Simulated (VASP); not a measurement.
**TlBr (strained rocksalt), r²SCAN single-point calculation: VASP's output and the unnamed code's**

POSCAR

```
Tl Br
 1.0000000000000000
     0.0000000000000000    3.3407209153999999    3.3407209153999999
     3.3975131709999999    0.0000000000000000    3.3407209153999999
     3.3975131709999999    3.3407209153999999    0.0000000000000000
 Tl  Br
   1   1
Cartesian
  0.0000000000000000  0.0000000000000000  0.0000000000000000
  3.3975131709999999  3.3407209153999995  3.3407209153999995
```

VASP ran with the recommended PBE PAW datasets (20 valence electrons in the cell).

From OUTCAR

```
k-points           NKPTS =     30   k-points in BZ     NKDIM =     30   number of bands    NBANDS=     17

   NELECT =      20.0000    total number of electrons

   dimension x,y,z NGX =    36 NGY =   36 NGZ =   36
   dimension x,y,z NGXF=    72 NGYF=   72 NGZF=   72

  energy-cutoff  :      520.00
  volume of cell :       75.84
      direct lattice vectors                 reciprocal lattice vectors
     0.000000000  3.340720915  3.340720915    -0.147166464  0.149668294  0.149668294
     3.397513171  0.000000000  3.340720915     0.147166464 -0.149668294  0.149668294
     3.397513171  3.340720915  0.000000000     0.147166464  0.149668294 -0.149668294

 k-points in reciprocal lattice and weights: KPOINTS created by Atomic Simulation Env
   0.00000000  0.00000000  0.00000000       0.005
   0.16666667  0.00000000  0.00000000       0.037
   0.33333333  0.00000000  0.00000000       0.037
   0.50000000 -0.00000000 -0.00000000       0.019
   0.16666667  0.16666667  0.00000000       0.019
   0.33333333  0.16666667  0.00000000       0.074
   0.50000000  0.16666667  0.00000000       0.074
  -0.33333333  0.16666667  0.00000000       0.074
   ...

 E-fermi :   0.9355

 k-point     1 :       0.0000    0.0000    0.0000
  band No.  band energies     occupation
      1     -13.3437      2.00000
      2      -9.4324      2.00000
      3      -9.4324      2.00000
      4      -9.4297      2.00000
      5      -9.4177      2.00000
      6      -9.4101      2.00000
      7      -3.2160      2.00000
      8      -0.7701      2.00000
      9      -0.7701      2.00000
     10      -0.7127      2.00000
     11       7.3521      0.00000
     12       7.5762      0.00000
     13       7.5762      0.00000
     14       9.4745      0.00000
     15       9.5487      0.00000
     16       9.5487      0.00000
     17       9.7467      0.00000

 k-point     2 :       0.1667    0.0000    0.0000
  band No.  band energies     occupation
      1     -13.3079      2.00000
      2      -9.4320      2.00000
      3      -9.4295      2.00000
      4      -9.4290      2.00000
      5      -9.4185      2.00000
      6      -9.4145      2.00000
      7      -3.5380      2.00000
      8      -0.7316      2.00000
      9      -0.7060      2.00000
     10      -0.3284      2.00000
     11       5.8948      0.00000
     12       6.7344      0.00000
     13       6.8538      0.00000
     14       9.1603      0.00000
     15       9.9992      0.00000
     16      10.0259      0.00000
     17      11.4290      0.00000

 k-point     3 :       0.3333    0.0000    0.0000
  band No.  band energies     occupation
      1     -13.2343      2.00000
      2      -9.4420      2.00000
      3      -9.4385      2.00000
      4      -9.4316      2.00000
      5      -9.4084      2.00000
      6      -9.4062      2.00000
      7      -4.0226      2.00000
      8      -0.6508      2.00000
      9      -0.6485      2.00000
     10       0.4352      2.00000
     11       4.1763      0.00000
     12       5.8087      0.00000
     13       5.9008      0.00000
     14       9.4312      0.00000
     15      11.1846      0.00000
     16      11.2019      0.00000
     17      13.0070      0.00000

 k-point     4 :       0.5000   -0.0000   -0.0000
  band No.  band energies     occupation
      1     -13.1965      2.00000
      2      -9.4488      2.00000
      3      -9.4457      2.00000
      4      -9.4322      2.00000
      5      -9.4026      2.00000
      6      -9.3992      2.00000
      7      -4.2228      2.00000
      8      -0.6211      2.00000
      9      -0.6034      2.00000
     10       0.8649      2.00000
     11       3.4319      0.00000
     12       5.4481      0.00000
     13       5.5260      0.00000
     14      10.1046      0.00000
     15      12.1024      0.00000
     16      12.4759      0.00000
     17      12.5709      0.00000

 k-point     5 :       0.1667    0.1667    0.0000
  band No.  band energies     occupation
      1     -13.2984      2.00000
      2      -9.4364      2.00000
      3      -9.4243      2.00000
      4      -9.4241      2.00000
      5      -9.4203      2.00000
      6      -9.4103      2.00000
      7      -3.5418      2.00000
      8      -0.8981      2.00000
      9      -0.8304      2.00000
     10      -0.1079      2.00000
     11       5.4263      0.00000
     12       6.9819      0.00000
     13       7.1799      0.00000
     14       8.3843      0.00000
     15      10.6492      0.00000
     16      10.8756      0.00000
     17      10.9177      0.00000

 ...

  Total       -0.3150805     -0.0541152     -0.0541152      0.0000000      0.0000000      0.0000000
  in kB       -6.6567233     -1.1432941     -1.1432941      0.0000000      0.0000000      0.0000000
  external PRESSURE =      -2.9811038 kB  Pullay stress =       0.0000000 kB

 POSITION                                       TOTAL-FORCE (eV/Angst)
 -----------------------------------------------------------------------------------
      0.00000      0.00000      0.00000        -0.000000     -0.000000     -0.000000
      3.39751      3.34072      3.34072         0.000000      0.000000      0.000000
 -----------------------------------------------------------------------------------
    total drift:                                0.000000      0.000000      0.000000

  FREE ENERGIE OF THE ION-ELECTRON SYSTEM (eV)
  ---------------------------------------------------
  free  energy   TOTEN  =       -68.3793382799 eV

  energy  without entropy=      -68.3793382799  energy(sigma->0) =      -68.37933828
```

Each program uses its own PAW datasets. VASP's cell holds 20 valence electrons and the unnamed code's 20. The unnamed code's stress includes a Pulay correction; VASP's doesn't.

Q: What does the unnamed code give for the same cell and level of theory?

A: gap between bands v and c 2.56 eV; least direct gap 2.56 eV; pressure -0.3 GPa.

The unnamed code printed

```
SCF 1 converged in 6 iterations: F = -14253.382885 eV  dr2 = 2.77e-8
  greatest PAW one-centre occupation: 0.965 electrons in one spin orbital (limit 2), on the Tl atom at site 0 (counted from 0), in its partial waves of l = 2
NSCF: frozen V_eff on 7 k-points
SCF converged after 6 iterations
Free energy (F): -14253.382885 eV
Harris-Foulkes:  -14253.382885 eV  (|F-HF|=1.46e-8)
Internal energy: -14253.382885 eV  (E = F + TS)
E sigma→0 (E₀):  -14253.382885 eV
Fermi energy:    3.173583 eV
--- Per-component energies (eV) ---
  E_band       = -86.647183
  E_kinetic    = 465.599086
  E_local      = -1390.029348  (includes V_loc(G=0)·N_el)
  E_nonlocal   = 388.045688
  E_hartree    = 494.743437
  E_xc         = -469.847477
  E_vxc        = -271.748081  (∫ρ·V_xc dr)
  E_paw        = -12459.350504  (= ΣΔE_a)
  E_vpaw       = -286.043642  (= ΣTr[D̂ρ^β])
  E_aug_tail   = 0.000017  (compensation charges beyond the density's cutoff)
  E_vtau       = 18.047480  (kinetic-family band-sum trace: ∫τ·v_τ [+ j·A + Jᵃ·Aᵃ] dr)
  E_ewald      = -1283.425352
  E_core_change = 0.881567  (= ΣΔE_core)
  E_smearing   = -0.000000  (= −TS)
  E_closure    = 0.000000  (closes the sum)
  Σ components = -14253.382885   (vs F -14253.382885, Δ=0.00e0)
--- Forces (eV/Å), atoms counted from 1 ---
  atom   1  Tl     0.00000000     0.00000000     0.00000000
  atom   2  Br     0.00000000    -0.00000000    -0.00000000
  max |Σ_I F_I| component: 1.46e-29 eV/Å
--- Stress (GPa, compression-positive) ---
       -0.640765       0.000000       0.000000
        0.000000      -0.090808      -0.000000
        0.000000       0.000000      -0.090808
  P = ⅓ Tr σ = -0.2741 GPa (-2.741 kbar)
--- Band table (eV; the first three rows and the last of 30) ---
  k-point 0: bands = ["-11.0315", "-7.1650", "-7.1650", "-7.1627", "-7.1492", "-7.1420", "-0.9013", "1.5289", "1.5289", "1.5863", "9.6551", "9.8792", "9.8792", "11.7675"]
  k-point 1: bands = ["-10.9955", "-7.1646", "-7.1621", "-7.1615", "-7.1505", "-7.1464", "-1.2265", "1.5674", "1.5930", "1.9741", "8.1978", "9.0358", "9.1552", "11.4549"]
  k-point 2: bands = ["-10.9216", "-7.1737", "-7.1705", "-7.1644", "-7.1409", "-7.1388", "-1.7145", "1.6482", "1.6506", "2.7417", "6.4787", "8.1090", "8.2010", "11.7268"]
  k-point 29: bands = ["-10.8911", "-7.1691", "-7.1470", "-7.1436", "-7.1225", "-7.0578", "-1.0019", "0.4165", "0.7966", "1.9644", "7.9451", "8.6680", "8.7005", "11.2707"]
```

The r2SCAN single point behind this (2 atoms in its input) took 58 s on one MPI rank of Intel Xeon 6975P-C. Launch command: `mpirun -np 1 vasp_std`. The host was shared, so the time is rough.
